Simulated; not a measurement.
PdS:

```
Pd S
1.0
     0.00000    2.96096    2.96096
     2.96096    0.00000    2.96096
     2.96096    2.96096    0.00000
Pd S
1 1
Direct
  0.00000 0.00000 0.00000
  0.25000 0.25000 0.25000
```

Measurements of this composition are mostly on another form, of space group No. 84.

```yaml
Program: an electronic-structure code
Task: relaxation of cell and atoms
Functional: PBE
Dispersion: D4
Potentials_or_basis: built-in PAW
Cutoff: "420 eV (not typed: the program's choice for these potentials)"
k_mesh: 8 × 8 × 8
Occupations: fermi-dirac, width 0.05 eV
Spin: no spin polarisation
```

At the start: volume 25.96 Å³/atom.

**Question.** How do energy, volume and symmetry change on relaxing?

**Answer.** It ends after 6 steps and the volume is 19.28 Å³/atom (-25.7 %); space group F-43m (No. 216, to 0.05 Å).

The path:
| step | energy change (eV) | largest force (eV/Å) | volume (Å³) |
| --- | --- | --- | --- |
| 1 | 0.0000 | 0.0000 | 51.92 |
| 2 | -0.5894 | 0.0000 | 44.69 |
| 3 | -0.8264 | 0.0000 | 38.17 |
| 4 | -0.8275 | 0.0000 | 38.69 |
| 5 | -0.8276 | 0.0000 | 38.55 |
| 6 | -0.8244 | 0.0000 | 38.55 |

Final structure:
```
CELL_PARAMETERS angstrom
0.00000 2.68123 2.68123
2.68123 0.00000 2.68123
2.68123 2.68123 0.00000
ATOMIC_POSITIONS crystal
Pd 0.00000 0.00000 0.00000
S 0.25000 0.25000 0.25000
```

Caveat: the volume moved by over 15 %; the plane-wave basis is chosen anew once the cell has moved, so the energies of steps on either side of that aren't comparable; pairwise dispersion overbinds metals, which lowers pressure and volume.

Run time: the PBE+D4 cell relaxation behind this (2 atoms in its input) took 9.7 s (wall time) on 2 threads of Arm Neoverse V1, with a peak memory of 0.33 GiB. Command: `dft run input.yaml --threads 2 --pin off --max-ram 5632MiB --backend cpu --events-out ev --progress --plain --runs-dir out`. The host was shared with other jobs. The program was a development build.
